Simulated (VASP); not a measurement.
Wanted: the native input for a VASP 6.6.1 run.

```
Task                   : single point
Functional             : PBE
Potentials or basis    : VASP PAW PBE potentials, release 64 (Ce, O)
Cutoff                 : 520 eV
k mesh                 : 9 × 9 × 9
Occupations            : gaussian, width 0.05 eV
Spin                   : collinear spin, ferromagnetic start
Starting moments       : [1.0, 0.0] μB
Hubbard terms          : Ce f U = 8 eV
Further INCAR settings : ALGO = Fast; EDIFF = 1e-07; NBANDS = 20
```

The structure of CeO lies in POSCAR:

```
CeO
1.0
    1.2318552300      0.7112119500      3.9303922000
   -1.2318552300      0.7112119500      3.9303922000
    0.0000000000     -1.4224239000      3.9303922000
Ce O
1 1
Direct
    0.5000000000      0.5000000000      0.5000000000
    0.0000000000      0.0000000000      0.0000000000
```

The cell comes from a database or a generator and needn't be the stable form of this composition.

One way to write it, as run:

INCAR

```
SYSTEM = CeO
PREC = Accurate
ENCUT = 520
EDIFF = 1E-7
ISMEAR = 0
SIGMA = 0.05
LREAL = .FALSE.
LASPH = .TRUE.
NELM = 100
ALGO = Fast
ISIF = 2
LWAVE = .FALSE.
LCHARG = .FALSE.
ISPIN = 2
MAGMOM = 1 0
LORBIT = 11
LMAXMIX = 6
LDAU = .TRUE.
LDAUTYPE = 2
LDAUL = 3 -1
LDAUU = 8 0
LDAUJ = 0 0
LDAUPRINT = 1
GGA = PE
NBANDS = 20
```

KPOINTS

```
Automatic mesh
0
G
  9 9 9
  0 0 0
```

Potentials or basis: VASP PAW PBE potentials, release 64 (Ce, O).

Run with:

```sh
$ cat potpaw_PBE.64/Ce/POTCAR potpaw_PBE.64/O/POTCAR > POTCAR
$ mpirun -np 1 vasp_std > vasp.out
```

It gave:

| Item | Value |
| --- | --- |
| Pressure | 178.6 GPa |
| Band gap on the k mesh | none (metal or under the smearing width) |
| Net moment | 0.00 μB per cell |
| Valence electrons inside the program's atomic spheres | Ce 11.40; O 5.04 |

Caveat: the magnetic or orbital state may not be the lowest; the pressure on the cell as given is tens of GPa; spin-orbit coupling is left out, which moves the levels of the heavy elements.

It took 5 min on 1 thread of Intel(R) Xeon(R) Platinum 8559C (Emerald Rapids) (shared host), peak memory 0.27 GiB.
